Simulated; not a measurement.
Level of theory: DFT PBE, scalar-relativistic, plane waves, PAW. All cells share a 420 eV cutoff and Γ-centred k meshes spaced about 0.3 Å⁻¹ or finer (0.25 for metals, 2π included). No spin polarisation in the final relaxations.

Each of these unrelaxed guesses is relaxed in cell and atoms within its symmetry. A guess keeps its type if space group and coordination stay and the shape of the cell changes little (axis ratios within about 15 %, angles within 6°); the volume may change.

1. ZrTi2B3

```cif
data_structure
_symmetry_space_group_name_H-M 'P-3m1'
_symmetry_Int_Tables_number 164
_cell_length_a 3.2210
_cell_length_b 3.2210
_cell_length_c 7.8213
_cell_angle_alpha 90.000
_cell_angle_beta 90.000
_cell_angle_gamma 120.000
_cell_volume 70.27
loop_
_atom_site_label
_atom_site_type_symbol
_atom_site_symmetry_multiplicity
_atom_site_Wyckoff_symbol
_atom_site_fract_x
_atom_site_fract_y
_atom_site_fract_z
_atom_site_occupancy
Zr1 Zr 1 a 0.00000 0.00000 0.00000 1
Ti1 Ti 2 d 0.33333 0.66667 0.67351 1
B1 B 2 d 0.33333 0.66667 0.15392 1
B2 B 1 b 0.00000 0.00000 0.50000 1
```

2. Sn3C2

```cif
data_structure
_symmetry_space_group_name_H-M 'R-3m:H'
_symmetry_Int_Tables_number 166
_cell_length_a 3.5630
_cell_length_b 3.5630
_cell_length_c 25.9132
_cell_angle_alpha 90.000
_cell_angle_beta 90.000
_cell_angle_gamma 120.000
_cell_volume 284.90
loop_
_atom_site_label
_atom_site_type_symbol
_atom_site_symmetry_multiplicity
_atom_site_Wyckoff_symbol
_atom_site_fract_x
_atom_site_fract_y
_atom_site_fract_z
_atom_site_occupancy
Sn1 Sn 6 c 0.66667 0.33333 0.11275 1
Sn2 Sn 3 a 0.00000 0.00000 0.00000 1
C1 C 6 c 0.33333 0.66667 0.27858 1
```

3. BiTe2O

```cif
data_structure
_symmetry_space_group_name_H-M 'Imm2'
_symmetry_Int_Tables_number 44
_cell_length_a 4.0401
_cell_length_b 6.9923
_cell_length_c 7.4743
_cell_angle_alpha 90.000
_cell_angle_beta 90.000
_cell_angle_gamma 90.000
_cell_volume 211.15
loop_
_atom_site_label
_atom_site_type_symbol
_atom_site_symmetry_multiplicity
_atom_site_Wyckoff_symbol
_atom_site_fract_x
_atom_site_fract_y
_atom_site_fract_z
_atom_site_occupancy
Bi1 Bi 2 a 0.00000 0.00000 0.46868 1
Te1 Te 2 b 0.50000 0.00000 0.10246 1
Te2 Te 2 a 0.00000 0.00000 0.90611 1
O1 O 2 a 0.00000 0.00000 0.25956 1
```

4. Sn3C2

```cif
data_structure
_symmetry_space_group_name_H-M 'P4/mbm'
_symmetry_Int_Tables_number 127
_cell_length_a 7.5208
_cell_length_b 7.5208
_cell_length_c 3.8028
_cell_angle_alpha 90.000
_cell_angle_beta 90.000
_cell_angle_gamma 90.000
_cell_volume 215.10
loop_
_atom_site_label
_atom_site_type_symbol
_atom_site_symmetry_multiplicity
_atom_site_Wyckoff_symbol
_atom_site_fract_x
_atom_site_fract_y
_atom_site_fract_z
_atom_site_occupancy
Sn1 Sn 4 h 0.68000 0.18000 0.50000 1
Sn2 Sn 2 a 0.50000 0.50000 0.00000 1
C1 C 4 g 0.88000 0.38000 0.00000 1
```

5. Sn4GeTe2

```cif
data_structure
_symmetry_space_group_name_H-M 'P-42m'
_symmetry_Int_Tables_number 111
_cell_length_a 5.7726
_cell_length_b 5.7726
_cell_length_c 5.8248
_cell_angle_alpha 90.000
_cell_angle_beta 90.000
_cell_angle_gamma 90.000
_cell_volume 194.10
loop_
_atom_site_label
_atom_site_type_symbol
_atom_site_symmetry_multiplicity
_atom_site_Wyckoff_symbol
_atom_site_fract_x
_atom_site_fract_y
_atom_site_fract_z
_atom_site_occupancy
Sn1 Sn 4 n 0.25500 0.25500 0.27500 1
Ge1 Ge 1 a 0.00000 0.00000 0.00000 1
Te1 Te 2 f 0.00000 0.50000 0.50000 1
```

6. ZrTi2B3

```cif
data_structure
_symmetry_space_group_name_H-M 'P6mm'
_symmetry_Int_Tables_number 183
_cell_length_a 4.7146
_cell_length_b 4.7146
_cell_length_c 3.3114
_cell_angle_alpha 90.000
_cell_angle_beta 90.000
_cell_angle_gamma 120.000
_cell_volume 63.74
loop_
_atom_site_label
_atom_site_type_symbol
_atom_site_symmetry_multiplicity
_atom_site_Wyckoff_symbol
_atom_site_fract_x
_atom_site_fract_y
_atom_site_fract_z
_atom_site_occupancy
Zr1 Zr 1 a 0.00000 0.00000 0.88881 1
Ti1 Ti 2 b 0.66667 0.33333 0.96314 1
B1 B 3 c 0.50000 0.50000 0.45952 1
```

Question: Which keep their type?

Answer: Guesses 1, 2 and 5 keep their type.

```tsv
guess	kept	start group	end group	V start (Å³/atom)	V end	b/a and c/a, end over start	nearest neighbours start	nearest neighbours end
1	yes	P-3m1	P-3m1	11.7	12.7	1.00, 0.98	B 6, Ti 6, Zr 6	B 6, Ti 6, Zr 6
2	yes	R-3m	R-3m	19.0	17.3	1.00, 0.95	C 6, Sn 3/6	C 6, Sn 3/6
3	no	Imm2	Imm2	26.4	27.1	0.95, 1.35	Bi 1, O 1, Te 3/4	Bi 1, O 3, Te 2
4	no	P4/mbm	P4/mbm	21.5	22.0	1.00, 0.83	C 3, Sn 6/12	C 1, Sn 2/14
5	yes	P-42m	P-42m	27.7	33.9	1.00, 1.04	Ge 4, Sn 3, Te 4	Ge 4, Sn 3, Te 4
6	no	P6mm	P6/mmm	10.6	12.5	-	B 8, Ti 6, Zr 18	B 10, Ti 6, Zr 6
```

Neighbours count within 15 % of an atom's shortest distance; end groups are read at 0.02 Å (0.05 Å in metals).

These runs have no spin–orbit coupling, which can matter for Bi and Te. In BiTe2O Imm2 an odd number of electrons in the primitive cell allows no gap without spin; a larger cell or a magnetic state could open one. A magnetic state wasn't ruled out in cells without spin, among them BiTe2O Imm2. With atoms moved at random, Sn3C2 P4/mbm (by 60 meV/atom) and ZrTi2B3 P6/mmm (by 84 meV/atom) fell into a lower structure; ZrTi2B3 P-3m1 came back. Without a clear test, and held by symmetry: Sn3C2 R-3m, BiTe2O Imm2 and Sn4GeTe2 P-42m.

In counts of neighbours, a slash parts the counts of unlike sites.

Time and hardware: 12 of the runs behind this (PBE cell relaxation; inputs of 4 to 10 atoms) needed 6 s to 5.8 min of wall time each (median 86 s), on one thread of various AMD EPYC, Arm Neoverse and Intel Xeon processors. Launch command: `dft run input.yaml --threads 1 --pin off --max-ram 2560MiB --backend cpu --events-out ev --progress --plain --runs-dir out`. The hosts were shared, so the times are rough. The program was a development build.
